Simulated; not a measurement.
All numbers below come from DFT PBE, scalar-relativistic, plane waves, PAW. All cells share a 420 eV cutoff and Γ-centred k meshes spaced at most about 0.3 Å⁻¹ (about 0.25 or finer for metals, 2π included). No spin polarisation.

Temperature and zero-point effects are left out.

Two relaxed structures of AlHCl4:

1.

```cif
data_structure
_symmetry_space_group_name_H-M 'P4/mmm'
_symmetry_Int_Tables_number 123
_cell_length_a 4.2825
_cell_length_b 4.2825
_cell_length_c 6.2621
_cell_angle_alpha 90.000
_cell_angle_beta 90.000
_cell_angle_gamma 90.000
_cell_volume 114.85
loop_
_atom_site_label
_atom_site_type_symbol
_atom_site_symmetry_multiplicity
_atom_site_Wyckoff_symbol
_atom_site_fract_x
_atom_site_fract_y
_atom_site_fract_z
_atom_site_occupancy
Al1 Al 1 c 0.50000 0.50000 0.00000 1
H1 H 1 b 0.00000 0.00000 0.50000 1
Cl1 Cl 4 i 0.50000 0.00000 0.23691 1
```

2.

```cif
data_structure
_symmetry_space_group_name_H-M 'P4/mmm'
_symmetry_Int_Tables_number 123
_cell_length_a 4.7567
_cell_length_b 4.7567
_cell_length_c 7.8160
_cell_angle_alpha 90.000
_cell_angle_beta 90.000
_cell_angle_gamma 90.000
_cell_volume 176.85
loop_
_atom_site_label
_atom_site_type_symbol
_atom_site_symmetry_multiplicity
_atom_site_Wyckoff_symbol
_atom_site_fract_x
_atom_site_fract_y
_atom_site_fract_z
_atom_site_occupancy
Al1 Al 1 a 0.00000 0.00000 0.00000 1
H1 H 1 d 0.50000 0.50000 0.50000 1
Cl1 Cl 2 f 0.50000 0.00000 0.00000 1
Cl2 Cl 2 g 0.00000 0.00000 0.28328 1
```

Question: Which form is favoured at zero pressure, and by what margin per atom?

Answer: Cell 2 is lower, by 175 meV/atom. Cell 1 has Al and H ordered on fluorite sites, space group P4/mmm (No. 123), 19.1 Å³/atom and no gap on its mesh; cell 2 has space group P4/mmm (No. 123), 29.5 Å³/atom and no gap. Counting Cl or H atoms around Al (for each partner element, those within 1.25 times its shortest distance or 1.15 times the sum of covalent radii, where it is the nearest in units of that sum or under 1.3), cell 1 has Al 8 and cell 2 has Al 6. Both come from invented guesses. The lowest form computed isn't among them: it has space group P4/mmm (No. 123), 31.7 Å³/atom and lies 277 meV/atom below the best shown.

Weakly bound directions are ill-defined at this level, which has no dispersion term (P4/mmm at 29.5 Å³/atom), and this can change margins and order among such cells. With hydrogen, zero-point motion can shift such differences by 10 meV/atom or more. Cells relaxed within their symmetry can be saddle points. Some types were kept out of the candidates beforehand, so the set may lack a known form.
